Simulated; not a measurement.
Here is an unrelaxed guess for PrGaSe2.

```
Pr Ga Se
1.0
     4.84133    0.00000    0.00000
    -2.42067    4.19272    0.00000
     0.00000    0.00000    9.67250
Pr Ga Se
2 2 4
Direct
  0.66667 0.33333 0.75000
  0.33333 0.66667 0.25000
  0.00000 0.00000 0.50000
  0.00000 0.00000 0.00000
  0.66667 0.33333 0.08930
  0.33333 0.66667 0.91070
  0.33333 0.66667 0.58930
  0.66667 0.33333 0.41070
```

These are results of an electronic-structure code, DFT PBE, scalar-relativistic, plane waves, PAW, and for the lanthanide a 4f-in-core norm-conserving potential, not measurements. Cutoff 660 eV; k points 6×6×2 on the computed 8-atom cell (Γ-centred); Gaussian smearing, width 0.10 eV; no spin polarisation.

Energies over the elements count from the elements' standard structures at the same level, with no fitted energy shifts.

Question: How far from equilibrium is it?

Answer: The pressure is 0.5 GPa (the mean over three directions, positive in compression), the largest force is 0.10 eV/Å, and the energy is −0.86 eV/atom against the elements. The shortest distance is 2.93 Å.

Question: How much does it gain on relaxing, and where does it end?

Answer: Relaxing gains about 0.30 eV/atom in 22 ionic steps and ends at −1.165 eV/atom on the finer mesh. The symmetry stays P6_3/mmc (No. 194). The volume per atom grows by 16.3 %, from 24.5 to 28.5 Å³. The shortest distance goes from 2.93 Å (Ga–Se) to 3.02 Å (Pr–Se). The ratio c/a of the conventional cell changes by a factor of 1.80. Conventional cell: a = 4.183 Å, c = 15.069 Å. Pr is surrounded by 6 Se at 3.02 Å; around Ga lie 6 Se at 3.11 Å; Se is surrounded by 3 Pr at 3.02 Å and 3 Ga at 3.11 Å.

The last run used a 12×12×4 mesh (in the run's order of axes) for its 8-atom cell and Gaussian smearing of 0.01 eV. The reference form of Se is held partly by dispersion forces, which this level lacks. The relaxation can't lower the symmetry of the start. Symmetry constrained the relaxation, so the result can be a saddle point.

The lanthanide is trivalent by construction, without f bands, f moments or other valences. The reference runs of the other elements, and any phases without the lanthanide, used 420 eV, which shifts energies against them by under 10 meV/atom. The lanthanide's reference is the lowest of its hcp, dhcp and fcc cells.

Wall time of the runs with 8 atoms in the input, where recorded: PBE single point, 19 s; PBE cell relaxation (2 runs), 2.8 to 29 min each. They ran on one thread of Arm Neoverse V2. Launch command: `dft run input.yaml --threads 1 --pin off --max-ram 2560MiB --backend cpu --events-out ev --progress --plain --runs-dir out`. This isn't a like-for-like benchmark. The hosts were shared, and the program was a development build.
